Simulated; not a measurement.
Input

```yaml
crystal:
  lattice:
    - [14.0, 0.0, 0.0]
    - [0.0, 14.4, 0.0]
    - [0.0, 0.0, 14.8]
  atoms:
    - { symbol: Pa, position: [0.5, 0.5, 0.5], spin: 1.0 }
  symmetry: { detect: false, time_reversal: true }
hamiltonian:
  xc: pbe
  pseudopotentials:
    kind: paw
    paw:
      Pa: "pseudopotentials/Pa.paw"
basis:
  ecutwfc: 420
  fft_grid_basis: typed
kpoints:
  mp_grid: { grid: [1, 1, 1], shift: [0, 0, 0] }
magnetization:
  spin_polarized: true
scf:
  occupations: { method: fermi_dirac, width: 0.01 }
```

Terminal output

```
Warning: where an SCF of this run starts from atoms to list the orders of its open shells, Pa (site 0, from 0) starts with 1.24 μB on its 5f shell, in the place of the 1.00 μB that the deck gives it: an open f shell starts with all that it can hold by Hund's first rule. To start from spheres of the given moment, type scf.initial_density.shell_occupations: []
band count auto-derived: 16 (N_el = 13.0; filled up to band 7; 11 by the electrons, moments and atoms)
Engine: dft, aarch64-unknown-linux-gnu
Pseudopotentials: kind: paw
Pseudopotential: Pa, paw, valence charge 13, recommended cutoff 420 eV (normal) 
Functional definition: PBE
  parameter kappa = 0.804
  parameter beta = 0.06672455060314922
  exchange = pbe_x(kappa = kappa, mu = beta*pi^2/3)
  correlation = pbe_c(beta = beta)
Crystal: 1 atoms, lattice volume = 2983.680 Å³
Basis set: ecut = 420 eV, 58327 PW (Γ)
Bands: 16, of which v1, the nominal top of the filled ones, is band 7 counted from 1 (6 counted from 0)
Symmetry: 1 space group operations
k-points: 1
Non-local potential: Pa, projectors of the file, l = 0: 3, l = 1: 2, l = 2: 2, l = 3: 3
PAW form: soft (Blöchl's): semilocal exchange-correlation on the pseudo side does not see the compensation charge
PAW one-centre angular grid: Pa, 590 points (default); XC on 64 Gauss nodes
Initial density: superposition of atomic densities (neutral atoms: chi_scale 0, normalization atom)
Starting moments: Σ|m| = 1 μB on 1 of 1 site
Initial wavefunctions: pseudopotential atomic-orbital guess
Functional: x = pbe(κ = 0.804, μ = 0.2195149727645171), c = pbe(β = 0.06672455060314922)
iter 1 solved again at ethr=1.29e-3 eV; its pass at ethr=3.10e-3 eV (dr2=1.68e-1 eV) is discarded
SCF iter   1: F=—  HF=-13639.317407 eV  |F-HF|=—  |Δ(HF+E_count)|=         —  Δρ=3.32e-3 (↑3.32e-3 ↓2.45e-3)  dr2=1.68e-1  dr2_m=2.04e-1  M=3.000 μB ∫|m|=3.000 μB  β_m=0.30  ethr=1.29e-3  ⟨swp⟩=5.0  Hψ=464  notcnv=0
Mixer restart at iter 1: flushing history
automatic band count: the SCF goes on with 25 bands, as 16 were too few: the levels above may hold too much charge
spin=Collinear: Resta preconditioning applied to the charge; magnetization (m = ρ↑ − ρ↓) channel mixes plain (no charge-response kernel on spin).
SCF iter   2: F=—  HF=-13639.609809 eV  |F-HF|=—  |Δ(HF+E_count)|=   2.92e-1  Δρ=2.29e-3 (↑2.29e-3 ↓1.74e-3)  dr2=6.46e-2  dr2_m=1.01e-1  M=3.000 μB ∫|m|=3.000 μB  β_m=0.60  ethr=1.29e-3  ⟨swp⟩=2.0  Hψ=80  notcnv=0
SCF iter   3: F=—  HF=-13640.503090 eV  |F-HF|=—  |Δ(HF+E_count)|=         —  Δρ=4.60e-3 (↑4.60e-3 ↓1.63e-4)  dr2=3.03e-1  dr2_m=1.45e-1  M=3.000 μB ∫|m|=3.002 μB  β_m=1.00  ethr=4.97e-4  ⟨swp⟩=4.5  Hψ=131  notcnv=0  κ⁻¹=1.0e0(r=1)
...
SCF iter  33: F=—  HF=-13640.862482 eV  |F-HF|=—  |Δ(HF+E_count)|=   8.66e-4  Δρ=3.09e-5 (↑3.09e-5 ↓2.24e-5)  dr2=4.67e-5  dr2_m=9.65e-6  M=3.000 μB ∫|m|=3.302 μB  ethr=8.32e-7  ⟨swp⟩=17.0  Hψ=559  notcnv=0
SCF iter  34: F=—  HF=-13640.862965 eV  |F-HF|=—  |Δ(HF+E_count)|=   4.83e-4  Δρ=3.59e-5 (↑3.59e-5 ↓1.63e-5)  dr2=1.11e-4  dr2_m=5.28e-6  M=3.000 μB ∫|m|=3.302 μB  ethr=3.59e-7  ⟨swp⟩=11.0  Hψ=377  notcnv=0
SCF iter  35: F=—  HF=-13640.863009 eV  |F-HF|=—  |Δ(HF+E_count)|=   4.36e-5  Δρ=1.48e-5 (↑1.48e-5 ↓6.83e-6)  dr2=1.24e-5  dr2_m=1.38e-6  M=3.000 μB ∫|m|=3.302 μB  ethr=3.59e-7  ⟨swp⟩=8.5  Hψ=348  notcnv=0
SCF iter  36: F=—  HF=-13640.863061 eV  |F-HF|=—  |Δ(HF+E_count)|=   5.21e-5  Δρ=8.19e-6 (↑8.19e-6 ↓3.24e-6)  dr2=1.14e-6  dr2_m=6.85e-7  M=3.000 μB ∫|m|=3.302 μB  ethr=9.58e-8  ⟨swp⟩=9.5  Hψ=317  notcnv=0
SCF iter  37: F=—  HF=-13640.863335 eV  |F-HF|=—  |Δ(HF+E_count)|=   2.75e-4  Δρ=1.78e-5 (↑1.78e-5 ↓8.58e-6)  dr2=1.02e-5  dr2_m=2.17e-6  M=3.000 μB ∫|m|=3.314 μB  ethr=8.75e-9  ⟨swp⟩=11.0  Hψ=393  notcnv=0
SCF iter  38: F=—  HF=-13640.863384 eV  |F-HF|=—  |Δ(HF+E_count)|=   4.88e-5  Δρ=6.61e-6 (↑6.61e-6 ↓2.59e-6)  dr2=2.66e-6  dr2_m=2.70e-7  M=3.000 μB ∫|m|=3.317 μB  ethr=8.75e-9  ⟨swp⟩=8.0  Hψ=321  notcnv=0
SCF iter  39: F=—  HF=-13640.863393 eV  |F-HF|=—  |Δ(HF+E_count)|=   8.52e-6  Δρ=3.72e-6 (↑3.72e-6 ↓1.20e-6)  dr2=5.17e-7  dr2_m=1.04e-7  M=3.000 μB ∫|m|=3.318 μB  ethr=8.75e-9  ⟨swp⟩=6.0  Hψ=284  notcnv=0
SCF iter  40: F=—  HF=-13640.863395 eV  |F-HF|=—  |Δ(HF+E_count)|=   2.12e-6  Δρ=1.14e-6 (↑1.14e-6 ↓7.50e-7)  dr2=4.80e-8  dr2_m=1.44e-8  M=3.000 μB ∫|m|=3.318 μB  ethr=7.69e-10  ⟨swp⟩=4.5  Hψ=249  notcnv=0
SCF iter  41: F=-13640.863396 eV  HF=-13640.863396 eV  |F-HF|=8.13e-9  |Δ(HF+E_count)|=   9.38e-7  Δρ=7.99e-7 (↑7.99e-7 ↓4.35e-7)  dr2=3.03e-8  dr2_m=4.95e-9  M=3.000 μB ∫|m|=3.319 μB  ethr=3.69e-10  ⟨swp⟩=4.0  Hψ=241  notcnv=0
SCF iter  42: F=-13640.863396 eV  HF=-13640.863396 eV  |F-HF|=8.14e-9  |Δ(HF+E_count)|=  3.09e-11  Δρ=7.99e-7 (↑7.99e-7 ↓4.35e-7)  dr2=3.03e-8  dr2_m=4.95e-9  M=3.000 μB ∫|m|=3.319 μB  ethr=2.33e-10  ⟨swp⟩=2.0  Hψ=204  notcnv=0
SCF 1 converged in 42 iterations: F = -13640.863396 eV  dr2 = 3.03e-8
iteration 42: the least curvature of the free energy that was read at this close is 0.001 (0.034 in the run's own bands): near zero (its residual is 0.008), and the free energy falls along no way that was tried (none was if the reading's last walks met no value under 0.05)
SCF converged after 42 iterations
Stability not told: the SCF's own minimisation came to no verdict on its close, and a probe of this close did not settle it; the lowest value that the minimisation read is 1.4e-2 (residual 1.4e-2): no lower mode is shown, and none is ruled out
Magnetization: 3.0000 μB (8.0000 up, 5.0000 down)
Absolute magnetization: 3.3145 μB (∫|ρ↑−ρ↓|, with the PAW one-centre terms)
Spin contamination: 0.1087 ħ² per cell (⟨S²⟩ above its minimum at these occupations)
Per-site moments (μB) at R_I (Å): [(2.9999361246824865, 5.775)]
Free energy (F): -13640.863396 eV
Harris-Foulkes:  -13640.863396 eV  (|F-HF|=8.14e-9)
Internal energy: -13640.863395 eV  (E = F + TS)
E sigma→0 (E₀):  -13640.863396 eV
Entropy (-TS):   -0.000000 eV (-0.000 meV/atom)
Fermi energy:    -2.588296 eV
--- Per-component energies (eV) ---
  E_band       = -236.991010
  E_kinetic    = 236.525901
  E_local      = -1906.682371  (includes V_loc(G=0)·N_el)
  E_nonlocal   = 218.516048
  E_hartree    = 748.122792
  E_xc         = -220.060966
  E_vxc        = -158.684935  (∫ρ·V_xc dr)
  E_paw        = -12477.665485  (= ΣΔE_a)
  E_vpaw       = -122.916630  (= ΣTr[D̂ρ^β])
  E_aug_tail   = 0.000004  (compensation charges beyond the density's cutoff)
  E_ewald      = -239.619320
  E_smearing   = -0.000000  (= −TS)
  E_closure    = 0.000000  (closes the sum)
  Σ components = -13640.863396   (vs F -13640.863396, Δ=0.00e0)
--- Band table (eV) ---
  k-point 0 ↑: bands = ["-45.5588", "-22.4129", "-22.4095", "-22.3514", "-4.0300", "-2.8071", "-2.7832", "-2.7254", "-2.4512", "-2.3609", "-2.2631", "-2.2352", "-2.2264", "-2.1923", "-2.0844", "-2.0701", "-1.9568", "-1.0086", "-1.0079", "-0.8455", "-0.0696", "0.5215", "0.5740", "0.8472", "0.8711"]
  k-point 0 ↓: bands = ["-44.3989", "-21.4225", "-21.2837", "-21.2284", "-3.5790", "-1.7834", "-1.7080", "-1.7008", "-1.6120", "-1.5905", "-1.5777", "-1.5310", "-1.4332", "-1.2986", "-1.0258", "-0.9678", "-0.8249", "-0.7912", "-0.5562", "-0.5533", "-0.0241", "0.5815", "0.6639", "0.8485", "0.9003"]
```

Launched by

```sh
dft run input.yaml --threads 4 --pin off --max-ram 8192MiB --backend cpu --events-out ev --progress --plain --runs-dir out
```

On 4 threads of Arm Neoverse V2 (shared host) this took about 100 s of wall time and 370 s of CPU time, with 1.6 GiB at the peak.
